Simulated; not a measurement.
All numbers below come from DFT PBE, scalar-relativistic, plane waves, PAW. All cells share a 420 eV cutoff and Γ-centred k meshes spaced at most about 0.3 Å⁻¹ (about 0.25 or finer for metals, 2π included). No spin polarisation.

Temperature and zero-point effects are left out.

Two forms of Ga3F were relaxed alike.

1.

```
Ga F
1.0
     5.44854    0.00000    0.00000
    -2.72427    4.71857    0.00000
     0.00000    0.00000    5.45419
Ga F
6 2
Direct
  0.39525 0.00000 0.25000
  0.39525 0.39525 0.75000
  0.00000 0.39525 0.25000
  0.60475 0.00000 0.75000
  0.60475 0.60475 0.25000
  0.00000 0.60475 0.75000
  0.00000 0.00000 0.00000
  0.00000 0.00000 0.50000
```

2.

```
Ga F
1.0
     0.00000    3.20826    3.20826
     3.20826    0.00000    3.20826
     3.20826    3.20826    0.00000
Ga F
3 1
Cartesian
  1.6041 1.6041 1.6041
  4.8124 4.8124 4.8124
  0.0000 0.0000 0.0000
  3.2083 3.2083 3.2083
```

Question: Which would you expect to be lower, and how large is the difference?

Answer: Cell 1 is lower, by 17 meV/atom. Cell 1 has space group P6_3/mcm (No. 193), 17.5 Å³/atom and no gap on its mesh; cell 2 has the BiF3 (D0_3) type, space group Fm-3m (No. 225), 16.5 Å³/atom and no gap. Counting Ga atoms around F (those within 1.25 times the shortest such distance or 1.15 times the sum of covalent radii; a plus sign parts nearer from farther groups; the shortest distance is added where it is long for a bond), cell 1 has F 6 from 2.5 Å and cell 2 has F 8+6 from 2.8 Å. The lower one is the more open, so pressure narrows the difference. In cell 1, Ga has 2 F at 2.55 Å and 6 Ga at 2.90–2.96 Å; around F lie 6 Ga at 2.55 Å and 2 F at 2.73 Å (long contacts). In cell 2, Ga on a site of symmetry -43m has 4 F at 2.78 Å, 4 Ga at 2.78 Å and 6 Ga at 3.21 Å; Ga on a site of symmetry m-3m is surrounded by 8 Ga at 2.78 Å and 6 F at 3.21 Å; F is surrounded by 8 Ga at 2.78 Å and 6 Ga at 3.21 Å (long contacts). Both come from invented guesses.

For metals, differences of a few meV/atom aren't resolved. Cells relaxed within their symmetry can be saddle points.
